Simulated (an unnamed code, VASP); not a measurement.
## Mn: VASP beside the unnamed code

The input INCAR:

```
  ALGO = Normal
  EDIFF = 1E-7
  EDIFFG = -0.01
  ENCUT = 600
  GGA = PS
  IBRION = 2
  ISIF = 3
  ISMEAR = -1
  LASPH = T
  LCHARG = F
  LREAL = F
  LWAVE = F
  NELM = 80
  NSW = 80
  PREC = Accurate
  SIGMA = 0.1
```

The input KPOINTS:

```
k-points
0
Gamma
  11 11 11
```

The input POSCAR:

```
Mn
1.0
    0.0000000000      2.5125686141      2.5125686141
    2.5125686141      0.0000000000      2.5125686141
    2.5125686141      2.5125686141      0.0000000000
Mn
2
Direct
    0.1250000000      0.1250000000      0.1250000000
    0.8750000000      0.8750000000      0.8750000000
```

Input for the unnamed code:

```yaml
crystal:
  lattice:
    - [0.0, 2.5125686141, 2.5125686141]
    - [2.5125686141, 0.0, 2.5125686141]
    - [2.5125686141, 2.5125686141, 0.0]
  atoms:
    - { symbol: Mn, position: [0.125, 0.125, 0.125] }
    - { symbol: Mn, position: [0.875, 0.875, 0.875] }
hamiltonian:
  xc: pbesol
  pseudopotentials:
    kind: paw
    paw:
      Mn: "pseudopotentials/Mn.paw"
basis:
  ecutwfc: 420
  fft_grid_basis: typed
kpoints:
  mp_grid: { grid: [11, 11, 11], shift: [0, 0, 0] }
magnetization:
  spin_polarized: false
scf:
  occupations: { method: fermi_dirac, width: 0.1 }
relax:
  max_steps: 60
  f_tol: 0.01
  cell: {}
```

The cell was built by a generator and needn't be a form met in nature.

Alike in both runs: task relaxation of cell and atoms; functional PBEsol; k mesh 11 × 11 × 11; occupations fermi-dirac, width 0.1 eV; no spin polarisation.

|  | VASP | unnamed code |
| --- | --- | --- |
| version | VASP 6.6.1 | unnamed code |
| potentials or method | VASP PAW PBE potentials, release 64 (Mn_pv) | plane waves (420 eV) with PAW, scalar-relativistic |
| plane-wave cutoff (eV) | 600 | 420 |
| valence electrons in the cell | 26 | 30 |

```csv
,VASP,unnamed code,unnamed code less VASP
relaxed volume (Å³/atom),14.59,14.56,-0.036
relaxed cell length with the largest relative difference (Å),3.456,3.453,-0.0029
energy change over the relaxation (meV/atom),-48,-51,-3.0
```

The two sets of potentials don't hold the same shells in valence. The unnamed code warned: «pseudo_functional_mismatch».

Caveats: the PAW data sets were made with another functional, which shifts forces and pressure a little (VASP); the run has no spin polarisation. Spin polarisation is off, so any magnetic state and its effect on volume and gap are missing.
